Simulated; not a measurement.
# Te2Mo: a short molecular-dynamics run

A trajectory of Te2Mo, a defect cell with 6 atoms that was not relaxed first: 40 steps of 1 fs at constant energy, with velocities drawn for 2000 K.

Method: DFT PBE, plane waves, PAW, scalar-relativistic, no spin polarisation.

### 1 The structure to begin with

The cell holds 6 atoms (Mo2Te4): a = 3.431 Å, b = 3.454 Å, c = 13.720 Å, α = 91.35°, β = 90.39°, γ = 61.77°.

As a file:

```xyz
6
Lattice="1.7558 2.9476 -0.0120 -1.7780 2.9604 -0.0408 0.1141 -0.1209 13.7188" Properties=species:S:1:pos:R:3 pbc="T T T"
Te   -0.1510    1.9634    3.4811
Mo    0.1336    3.9453   10.2505
Te   -0.0143    1.8363    8.3329
Mo    0.0300    3.9773    1.6797
Te    0.2625    1.7676   12.0587
Te    0.2931    3.8548    4.9967
```

### 2 The run

Contents of input.yaml:

```yaml
crystal:
  lattice:
    - [1.755754, 2.947557, -0.012015]
    - [-1.778031, 2.960419, -0.040757]
    - [0.114052, -0.120902, 13.718833]
  atoms:
    - { symbol: Te, position: [0.288606, 0.386294, 0.255148] }
    - { symbol: Mo, position: [0.701075, 0.665269, 0.749772] }
    - { symbol: Te, position: [0.301565, 0.34489, 0.608697] }
    - { symbol: Mo, position: [0.684498, 0.667072, 0.12502] }
    - { symbol: Te, position: [0.365174, 0.269418, 0.880107] }
    - { symbol: Te, position: [0.735401, 0.584884, 0.3666] }
kpoints:
  mp_grid: { grid: [5, 5, 1] }
magnetization:
  spin_polarized: false
scf:
  occupations: { method: fermi_dirac, width: 0.05 }
hamiltonian:
  pseudopotentials: { kind: paw }
  xc: pbe
basis:
  ecutwfc: 420
md:
  timestep: 1.0
  n_steps: 40
  ensemble: nve
  temperature: 2000.0
  initial_velocities: maxwell_boltzmann
  seed: 743833
```

Command:

```bash
$ dft run input.yaml --threads 2 --pin off --max-ram 2560MiB --backend cpu --events-out ev --progress --plain --runs-dir out
```

The program printed, shortened:

```text
Warning: md: disabling space-group detection — thermal motion breaks the input geometry's symmetry, so no spatial operation reduces the k-mesh or symmetrises the density; time reversal is kept, so that k and −k are solved as one point where they differ and the mesh holds both, and exact [...]
Warning: RAYON_NUM_THREADS=2 ignored (pool sized by the plan → 2); use --threads N
[...]
Pseudopotentials: kind: paw
Pseudopotential: Te, paw, valence charge 16, recommended cutoff 420 eV (normal), Te.paw
Pseudopotential: Mo, paw, valence charge 14, recommended cutoff 420 eV (normal), Mo.paw
Functional definition: PBE
[...]
Crystal: 6 atoms, lattice volume = 143.185 Å³
Basis set: ecut = 420 eV, 2793 PW (Γ), exchange–correlation on 48×48×192 points (8 copies of the dense FFT grid, shifted against one another)
Bands: 56, of which v1, the nominal top of the filled ones, is band 46 counted from 1 (45 counted from 0)
Symmetry: 1 space group operations
k-points: 13 of 25 (time reversal used)
[...]
SCF iter   1: F=—  HF=-37823.863653 eV  |F-HF|=—  |Δ(HF+E_count)|=         —  Δρ=1.08e-2  dr2=1.25e0  ethr=1.77e-3  ⟨swp⟩=7.1  Hψ=3013  notcnv=0  defer=4
[...]
md step     0: t =     0.00 fs  T =  2000.0 K  F+E_penalty+E_count = -37823.81051638 eV  E_kin = 1.292600 eV  conserved = -37822.51791640 eV  (11 SCF iters)
[...]
md step    10: t =    10.00 fs  T =  4106.7 K  F+E_penalty+E_count = -37825.17378470 eV  E_kin = 2.654154 eV  conserved = -37822.51963112 eV  (9 SCF iters)
[...]
md step    20: t =    20.00 fs  T =  6007.0 K  F+E_penalty+E_count = -37826.40213987 eV  E_kin = 3.882347 eV  conserved = -37822.51979291 eV  (7 SCF iters)
[...]
md step    30: t =    30.00 fs  T =  6789.1 K  F+E_penalty+E_count = -37826.90684738 eV  E_kin = 4.387801 eV  conserved = -37822.51904590 eV  (8 SCF iters)
[...]
md step    39: t =    39.00 fs  T =  7567.4 K  F+E_penalty+E_count = -37827.40968075 eV  E_kin = 4.890840 eV  conserved = -37822.51884090 eV  (4 SCF iters)
[...]
md step    40: t =    40.00 fs  T =  7680.7 K  F+E_penalty+E_count = -37827.48288577 eV  E_kin = 4.964068 eV  conserved = -37822.51881797 eV  (8 SCF iters)
SCF converged after 8 iterations
Free energy (F): -37827.482886 eV
[...]
E sigma→0 (E₀):  -37827.463734 eV
Entropy (-TS):   -0.038303 eV (-6.384 meV/atom)
Fermi energy:    13.598924 eV
[...]
--- Forces (eV/Å), atoms counted from 1 ---
  atom   1  Te    -0.91928414     0.60554360     6.24161786
  atom   2  Mo     1.67164431    -0.91442031     3.50781382
  atom   3  Te    -0.84647865     0.63574062    -2.20998890
  atom   4  Mo     0.75373087    -0.43401567    -8.14045415
  atom   5  Te    -0.79190973     0.26670831    -0.64698165
  atom   6  Te     0.13229534    -0.15955650     1.24800117
[...]
--- MD trajectory: 40 steps, t = 0.0 → 40.0 fs ---
  final state: T = 7680.7 K   F+E_penalty+E_count = -37827.48288577 eV   E_kin = 4.964068 eV
  conserved energy: peak-to-peak 2.088e-3 eV (3.481e-4 eV/atom) over 40.0 fs
```

It took 2.5 min on 2 threads of an Arm CPU, shared host; peak memory 0.46 GiB.

### 3 What the atoms did

One step in 2; energies are changes from step 0; msd is the mean square displacement from the start, the centre of mass held:

| time (fs) | T (K) | potential energy change (meV/atom) | total energy change (meV/atom) | msd Te (Å²) | msd Mo (Å²) |
| --- | --- | --- | --- | --- | --- |
| 0.0 | 2000 | 0.0 | 0.00 | 0.000 | 0.000 |
| 2.0 | 2253 | -27.3 | -0.04 | 0.000 | 0.000 |
| 4.0 | 2625 | -67.5 | -0.10 | 0.001 | 0.001 |
| 6.0 | 3084 | -116.9 | -0.17 | 0.001 | 0.002 |
| 8.0 | 3590 | -171.5 | -0.23 | 0.003 | 0.004 |
| 10.0 | 4107 | -227.2 | -0.29 | 0.005 | 0.006 |
| 12.0 | 4600 | -280.4 | -0.33 | 0.008 | 0.008 |
| 14.0 | 5046 | -328.5 | -0.35 | 0.011 | 0.010 |
| 16.0 | 5431 | -369.9 | -0.35 | 0.016 | 0.012 |
| 18.0 | 5749 | -404.2 | -0.33 | 0.022 | 0.014 |
| 20.0 | 6007 | -431.9 | -0.31 | 0.030 | 0.016 |
| 22.0 | 6213 | -454.1 | -0.29 | 0.038 | 0.018 |
| 24.0 | 6380 | -472.1 | -0.26 | 0.048 | 0.020 |
| 26.0 | 6522 | -487.3 | -0.23 | 0.059 | 0.021 |
| 28.0 | 6654 | -501.5 | -0.20 | 0.071 | 0.022 |
| 30.0 | 6789 | -516.1 | -0.19 | 0.084 | 0.023 |
| 32.0 | 6935 | -531.8 | -0.19 | 0.098 | 0.024 |
| 34.0 | 7094 | -548.9 | -0.18 | 0.113 | 0.025 |
| 36.0 | 7268 | -567.6 | -0.17 | 0.129 | 0.026 |
| 38.0 | 7461 | -588.4 | -0.16 | 0.145 | 0.028 |
| 40.0 | 7681 | -612.1 | -0.15 | 0.163 | 0.030 |

time (fs), T (K) and a bar:
```
      0.0       2000 
      2.0       2253 #
      3.0       2426 ##
      5.0       2846 ####
      7.0       3333 #######
      9.0       3849 ##########
     10.0       4107 ###########
     12.0       4600 ##############
     14.0       5046 ################
     16.0       5431 ##################
     17.0       5598 ###################
     19.0       5885 #####################
     21.0       6116 ######################
     23.0       6301 #######################
     24.0       6380 #######################
     26.0       6522 ########################
     28.0       6654 #########################
     30.0       6789 #########################
     31.0       6861 ##########################
     33.0       7013 ##########################
     35.0       7179 ###########################
     37.0       7361 ############################
     38.0       7461 #############################
     40.0       7681 ##############################
```

### 4 Positions and forces

Extended XYZ, with forces in eV/Å:

```xyz
6
Lattice="1.756 2.948 -0.012 -1.778 2.960 -0.041 0.114 -0.121 13.719" Properties=species:S:1:pos:R:3:forces:R:3 pbc="T T T" time_fs=5.0 T=2846 dE=-0.5476
Te   -0.146    1.962    3.434    4.363    1.053   -9.858
Mo    0.109    3.952   10.223    0.408   -2.148   -0.624
Te   -0.005    1.822    8.356    0.951    0.840    0.151
Mo    0.050    3.987    1.715   -1.739   -0.037   -2.289
Te    0.261    1.771   12.072   -1.309    1.314    0.808
Te    0.284    3.855    5.001   -2.673   -1.022   11.813
6
Lattice="1.756 2.948 -0.012 -1.778 2.960 -0.041 0.114 -0.121 13.719" Properties=species:S:1:pos:R:3:forces:R:3 pbc="T T T" time_fs=10.0 T=4107 dE=-1.3633
Te   -0.133    1.963    3.369    3.890    0.822   -6.674
Mo    0.086    3.953   10.194    0.499   -2.174    0.130
Te    0.006    1.809    8.380    0.838    0.949   -0.269
Mo    0.065    3.996    1.744   -2.181   -0.210   -3.269
Te    0.258    1.776   12.087   -1.310    1.221    0.463
Te    0.269    3.854    5.028   -1.736   -0.609    9.619
6
Lattice="1.756 2.948 -0.012 -1.778 2.960 -0.041 0.114 -0.121 13.719" Properties=species:S:1:pos:R:3:forces:R:3 pbc="T T T" time_fs=15.0 T=5247 dE=-2.1004
Te   -0.112    1.966    3.291    3.476    0.766   -3.031
Mo    0.064    3.948   10.165    0.605   -2.119    0.945
Te    0.018    1.798    8.402    0.660    1.016   -0.737
Mo    0.075    4.005    1.764   -2.659   -0.440   -4.646
Te    0.252    1.784   12.103   -1.255    1.095    0.144
Te    0.251    3.852    5.073   -0.827   -0.319    7.326
6
Lattice="1.756 2.948 -0.012 -1.778 2.960 -0.041 0.114 -0.121 13.719" Properties=species:S:1:pos:R:3:forces:R:3 pbc="T T T" time_fs=20.0 T=6007 dE=-2.5916
Te   -0.085    1.970    3.207    3.152    0.894    0.334
Mo    0.043    3.938   10.139    0.762   -1.997    1.756
Te    0.032    1.788    8.424    0.407    1.035   -1.220
Mo    0.078    4.013    1.774   -2.951   -0.642   -6.189
Te    0.243    1.794   12.119   -1.164    0.945   -0.131
Te    0.232    3.849    5.132   -0.206   -0.235    5.450
6
Lattice="1.756 2.948 -0.012 -1.778 2.960 -0.041 0.114 -0.121 13.719" Properties=species:S:1:pos:R:3:forces:R:3 pbc="T T T" time_fs=25.0 T=6453 dE=-2.8795
Te   -0.052    1.976    3.124    2.636    1.003    3.015
Mo    0.025    3.923   10.117    0.991   -1.824    2.478
Te    0.047    1.781    8.443    0.086    1.017   -1.675
Mo    0.074    4.019    1.767   -2.777   -0.693   -7.455
Te    0.232    1.806   12.135   -1.062    0.783   -0.340
Te    0.212    3.845    5.201    0.126   -0.286    3.978
6
Lattice="1.756 2.948 -0.012 -1.778 2.960 -0.041 0.114 -0.121 13.719" Properties=species:S:1:pos:R:3:forces:R:3 pbc="T T T" time_fs=30.0 T=6789 dE=-3.0963
Te   -0.014    1.983    3.046    1.706    0.882    4.732
Mo    0.009    3.904   10.101    1.265   -1.588    3.013
Te    0.061    1.775    8.459   -0.269    0.943   -2.024
Mo    0.063    4.024    1.742   -1.957   -0.574   -8.169
Te    0.220    1.819   12.151   -0.963    0.619   -0.482
Te    0.193    3.841    5.278    0.218   -0.282    2.932
6
Lattice="1.756 2.948 -0.012 -1.778 2.960 -0.041 0.114 -0.121 13.719" Properties=species:S:1:pos:R:3:forces:R:3 pbc="T T T" time_fs=35.0 T=7179 dE=-3.3480
Te    0.027    1.992    2.978    0.396    0.712    5.806
Mo   -0.004    3.881   10.093    1.514   -1.287    3.361
Te    0.075    1.772    8.472   -0.598    0.816   -2.202
Mo    0.047    4.027    1.697   -0.648   -0.447   -8.369
Te    0.205    1.833   12.165   -0.876    0.450   -0.594
Te    0.173    3.836    5.360    0.211   -0.244    1.998
6
Lattice="1.756 2.948 -0.012 -1.778 2.960 -0.041 0.114 -0.121 13.719" Properties=species:S:1:pos:R:3:forces:R:3 pbc="T T T" time_fs=40.0 T=7681 dE=-3.6724
Te    0.069    2.003    2.920   -0.919    0.606    6.242
Mo   -0.013    3.854   10.094    1.672   -0.914    3.508
Te    0.088    1.770    8.480   -0.846    0.636   -2.210
Mo    0.030    4.029    1.630    0.754   -0.434   -8.140
Te    0.189    1.848   12.179   -0.792    0.267   -0.647
Te    0.155    3.831    5.447    0.132   -0.160    1.248
```

### 5 Summary of results

```
                             quantity                             value
                               length                  40 steps of 1 fs
     temperature, first and last step                   2000 and 7681 K
             temperature, second half  mean 6817 K, from 6007 to 7681 K
        potential energy, second half      -519 meV/atom from the start
   largest change of the total energy                     0.35 meV/atom
mean square displacement, second half             Te 0.088, Mo 0.023 Å²
```

What this shows: The temperature starts at 2000 K and averages 6817 K in the second half, where it still rises, from 6007 to 7681 K; the start was no minimum (force components up to 13.2 eV/Å), and the potential energy that it sheds (519 meV/atom) turns into motion. The total energy strays from its start by at most 0.35 meV/atom, under 0.1 % of the mean kinetic energy, so a step of 1 fs is short enough over this time. The farthest move is 0.60 Å, against a mean nearest distance of 2.5 Å at the start: no atom has changed site so far. 40 fs on 6 atoms is far too short and small for converged averages. The k-mesh is coarse for this cell.
